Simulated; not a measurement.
Working through a ranking of structure types by relaxed energy of Ti3Ag on several prototypes

Computed with an electronic-structure code through its Python package.

Typed at the interpreter:
```pycon
>>> import csv
>>> import dft
>>> import numpy as np
>>> import spglib
>>> def fe3al(a_site, b_site, a):
...     return (
...         dft.Lattice.fcc(a)
...         .space_group(225)
...         .atom(a_site, (0, 0, 0))
...         .atom(b_site, (0.5, 0.5, 0.5))
...         .atom(b_site, (0.25, 0.25, 0.25))
...         .primitive()
...     )
...
>>> def reo3(first, second, a):
...     return (
...         dft.Lattice.cubic(a)
...         .space_group(221)
...         .atom(first, (0, 0, 0))
...         .atom(second, (0.5, 0, 0))
...     )
...
>>> def cu3au(A, B, a):
...     return (
...         dft.Lattice.cubic(a)
...         .space_group(221)
...         .atom(A, (0, 0, 0))
...         .atom(B, (0, 0.5, 0.5))
...     )
...
>>> def solve(name, crystal):
...     calc = (
...         crystal.calculation()
...         .functional("pbesol")
...         .basis(460)
...         .kpoints(spacing=0.3)
...         .occupations("fermi_dirac", width=0.1)
...         .stress()
...         .band_table()
...     )
...     calc = calc.relax(force_tolerance=0.02, max_steps=60, cell=True)
...     return calc.run(threads=1)
...
>>> def volume_per_atom(outcome):
...     return abs(np.linalg.det(outcome.lattice.cell_ang)) / len(outcome.lattice.sites)
...
>>> def space_group(outcome):
...     sites = outcome.report["lattice"]["sites"]
...     kinds = sorted({site["symbol"] for site in sites})
...     cell = (outcome.lattice.cell_ang, [site["position_frac"] for site in sites], [kinds.index(site["symbol"]) for site in sites])
...     return spglib.get_spacegroup(cell, symprec=0.01)
...
>>> def pressure_gpa(outcome):
...     return float(np.trace(outcome.report["stress_gpa"]) / 3)
...
>>> phases = {}
>>> phases["Fe3Al"] = fe3al("Ag", "Ti", 6.51)
>>> phases["ReO3"] = reo3("Ag", "Ti", 4.47)
>>> phases["Cu3Au"] = cu3au("Ag", "Ti", 4.1)
>>> done = {}
>>> for name, crystal in phases.items():
...     try:
...         done[name] = solve(name, crystal)
...     except dft.NonConvergedError as error:
...         print(name, "did not converge:", str(error)[:120])
...
>>> energy = {name: o.report["energy_sigma0_ev"] / len(o.lattice.sites) for name, o in done.items()}
>>> lowest = min(energy.values())
>>> rows = [(name, len(o.lattice.sites), 1000 * (energy[name] - lowest), volume_per_atom(o), space_group(o), pressure_gpa(o)) for name, o in done.items()]
>>> rows.sort(key=lambda row: row[2])
>>> with open("prototypes.csv", "w", newline="") as handle:
...     writer = csv.writer(handle)
...     writer.writerow(["phase", "atoms", "dE (meV/atom)", "V (A^3/atom)", "space group", "P (GPa)"])
...     writer.writerows([round(v, 4) if isinstance(v, float) else v for v in row] for row in rows)
...
60
>>> print(open("prototypes.csv").read())
phase,atoms,dE (meV/atom),V (A^3/atom),space group,P (GPa)
Cu3Au,4,0.0,16.4682,Pm-3m (221),0.0365
Fe3Al,4,82.5943,16.3206,Fm-3m (225),-0.0141
ReO3,4,1824.1671,29.4533,Pm-3m (221),0.0013
>>> print("order:", " < ".join(row[0] for row in rows))
order: Cu3Au < Fe3Al < ReO3
```

For the metals among these phases the mesh is modest: differences between phases can be off by up to 40 meV an atom. Pressure is positive in compression. The cells are built on prototypes, so most aren't the phase found in nature. Rows bear the name of their start, and a relaxation keeps or raises the symmetry. Differences under about 40 meV an atom lie within the error of mesh and functional. Finished in 45 s on 1 thread of Arm Neoverse V2, on a shared host, peak memory 0.48 GiB.
